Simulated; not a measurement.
Calculated ³³S NMR of the central transition for BaCu2S2

Cell: a structure deposited in the COD, its atoms then relaxed with PBE in this cell.

```cif
data_BaCu2S2
_symmetry_space_group_name_H-M 'Pnma'
_symmetry_Int_Tables_number 62
_cell_length_a 9.3081
_cell_length_b 4.0612
_cell_length_c 10.4084
_cell_angle_alpha 90.000
_cell_angle_beta 90.000
_cell_angle_gamma 90.000
loop_
_atom_site_label
_atom_site_type_symbol
_atom_site_symmetry_multiplicity
_atom_site_Wyckoff_symbol
_atom_site_fract_x
_atom_site_fract_y
_atom_site_fract_z
Ba Ba 4 c 0.2593 0.7500 0.3240
Cu5 Cu 4 c 0.4175 0.7500 0.0439
Cu9 Cu 4 c 0.0577 0.2500 0.1140
S13 S 4 c 0.4807 0.2500 0.1672
S17 S 4 c 0.1574 0.7500 0.0409
```

One atom of each set is listed.

Level of theory: DFT, r2SCAN, plane waves and PAW, scalar-relativistic, 500 eV cutoff, Γ-centred 3×7×3 k-points, Fermi–Dirac smearing 0.02 eV.

³³S has I = 3/2 and Q = -69.40 mb (Pyykkö 2018); at 18.8 T its Larmor frequency is ν₀ = 61.5 MHz. Only the quadrupole interaction is simulated: positions count from each site's isotropic chemical shift, and shift anisotropy, dipolar and J coupling are left out.

**Question.** What does the ³³S spectrum (static powder) show for each site?

**Answer.** 

| site | first shell | C_Q (MHz) | η | P_Q (MHz) | δ_QIS (ppm) | breadth (kHz) |
| --- | --- | --- | --- | --- | --- | --- |
| S13 | 4 Cu at 2.39–2.47 Å; also 4 Ba at 3.30–3.32 Å | 11.1 | 0.98 | 12.7 | -1074 | 495 |
| S17 | 4 Cu at 2.36–2.57 Å; also 3 Ba at 3.10–3.13 Å | 6.48 | 0.60 | 6.85 | -310 | 137 |

δ_QIS = −(ν_Q²/30ν₀²)[I(I+1) − 3/4](1 + η²/3) × 10⁶ ppm with ν_Q = 3|C_Q|/[2I(2I−1)]; it falls as 1/B₀² in ppm, and the breadth as 1/B₀ in kHz.

The run took 3.4 min of wall time (3.4 min of CPU time) and 1.9 GiB at its peak, on 1 thread of Arm Neoverse V1 (aarch64; 8 cores open to the job, memory cap 3.0 GiB, no GPU), a shared host with a load of 0.4 a core.
